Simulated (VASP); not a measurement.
Wanted: the native input for a VASP 6.6.1 run.

| Quantity | Value |
| --- | --- |
| Task | work function |
| Functional | PBE |
| Potentials or basis | VASP PAW PBE potentials, release 64 (Si, Ni, H) |
| Cutoff | 520 eV |
| k mesh | 10 × 10 × 1 |
| Occupations | methfessel-paxton, width 0.1 eV |
| Spin | no spin polarisation |
| Dipole correction | yes |
| Further INCAR settings | ALGO = Normal; EDIFF = 1e-06 |

The structure of Si12Ni2H (an interface model) lies in POSCAR:

```
Si12Ni2H                                
1.0
    3.8668983000      0.0000000000      0.0000000000
   -1.9334491000      3.3488322000      0.0000000000
    0.0000000000      0.0000000000     30.6252887400
  Si              Ni              H             
    12     2     1
Direct
     0.0000000000000000    1.0000000000000000    0.2455131406694269
     0.6666669999999968    0.3333330000000032    0.2703659115307573
     0.6666669999999968    0.3333330000000032    0.3475174884459040
     0.3333330000000032    0.6666669999999968    0.3731412003215626
     0.3333330000000032    0.6666669999999968    0.4503467659076793
     0.0000000000000000    0.0000000000000000    0.4759275234675234
     0.0000000000000000    0.0000000000000000    0.5532690995469000
     0.6666669999999968    0.3333330000000032    0.5785491025012949
     0.6666669999999968    0.3333330000000032    0.6554895849893373
     0.0000000000000000    0.0000000000000000    0.7003706429932611
     0.3333340000000007    0.6666659999999993    0.7564083968943685
     0.6666669999999968    0.3333330000000032    0.8011469572597838
     0.3333340000000007    0.6666659999999993    0.6808622867550829
     1.0000000000000000    0.0000000000000000    0.7776388866660061
     0.0000000000000000    0.0000000000000000    0.1963823420511047
```

The cell was built by a generator and needn't be a form met in nature.

One way to write it, as run:

INCAR

```
ALGO = Normal ; DIPOL = 0.5 0.5 0.524
EDIFF = 1E-6 ; ENCUT = 520
GGA = PE ; IDIPOL = 3
ISIF = 2 ; ISMEAR = 1
KPAR = 4 ; LASPH = True
LCHARG = True ; LDIPOL = True
LREAL = False ; LVACPOTAV = True
LVHAR = True ; LWAVE = False
NELM = 120 ; PREC = Accurate
SIGMA = 0.1
```

KPOINTS

```
k-points
0
Gamma
  10 10 1
```

Potentials or basis: VASP PAW PBE potentials, release 64 (Si, Ni, H).

Run with:

```sh
$ cat potpaw_PBE.64/Si/POTCAR potpaw_PBE.64/Ni/POTCAR potpaw_PBE.64/H/POTCAR > POTCAR
$ mpirun -np 4 vasp_std > vasp.out
```

Results of the run:

```yaml
Largest_force: 0.019 eV/Å
Band_gap_on_the_k_mesh: none (metal or under the smearing width)
Work_function_of_the_upper_face: 4.75 eV
Work_function_of_the_lower_face: 4.32 eV
```

It took 4 min on 4 MPI ranks on Intel(R) Xeon(R) Platinum 8488C (Sapphire Rapids) (shared host), peak memory 0.58 GiB a rank.
